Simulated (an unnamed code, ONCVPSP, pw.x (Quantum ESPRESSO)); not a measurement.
## phosphorus: does the ONCV potential hold in the solid?

```
Element                 : phosphorus
Generator               : ONCVPSP 4.0.1.1 (patched build)
Type                    : optimised norm-conserving Vanderbilt (ONCV)
Functional              : PBE
Relativity              : scalar-relativistic
Frozen core             : [Ne]
Valence charge          : 5
Reference configuration : 3s2 3p3
Partial waves           : 3s: rc 1.60 bohr, ncon 4, nbas 8, qcut 4.8 1/bohr, 2 projectors, debl 2.5 Ha; 3p: rc 1.75 bohr, ncon 3, nbas 7, qcut 4.8 1/bohr, 2 projectors, debl 1.4 Ha; d scattering state at 0.03 Ha: rc 1.75 bohr, ncon 5, nbas 10, qcut 5.7 1/bohr, 1 projector
Local potential         : polynomial inside 1.05 bohr (lpopt 5, dvloc0 4 Ha)
Core correction         : Teter function fitted to the true core (icmod 2), fcfact 0.6
```

Crystal test: diamond P in pw.x 7.5, no spin, 8³ k-points, Fermi–Dirac smearing 0.01 Ry, cutoffs 50/200 Ry. The reference is all-electron LAPW (unnamed code) with the same functional, mesh and smearing; V0 and B0 come from Birch–Murnaghan fits to the pressures at five volumes. Errors are pseudo minus all-electron; Δ is the rms difference of the E(V) curves that follow from these fits, minima aligned, over ±6 % about the mean V0. Mesh and smearing are coarse, so the numbers serve the comparison and aren't converged zero-temperature values; the lattice is a test structure that the element need not adopt.

```csv
V (Å³/atom),P all-electron (GPa),P pseudo (GPa)
19.902,1.99,2.06
20.425,0.85,0.91
20.949,-0.21,-0.15
21.473,-1.21,-1.15
21.996,-2.14,-2.09
```

All-electron: a0 = 5.504 Å (V0 = 20.84 Å³/atom), B0 = 41.6 GPa.

Pseudopotential: mean pressure error (GPa): +0.06; a0 (Å): 5.507; a0 error (%): +0.05; B0 error (%): +0.1; Δ (meV/atom): 0.3.

Task: At the middle volume, how do free energy and pressure move when the wave cutoff is lowered (ecutrho kept at four times it)?

Result:

| cutoff (Ry) | shift of F (meV/atom) | shift of P (GPa) |
| --- | --- | --- |
| 22 | +39.2 | -1.11 |
| 30 | +7.4 | -0.06 |
| 40 | +1.5 | -0.07 |

The run at the middle volume (29 k-points, 7 iterations) took about 16 s on one core of a shared host (Neoverse-N1, 64 threads, 124 GiB, load 56).
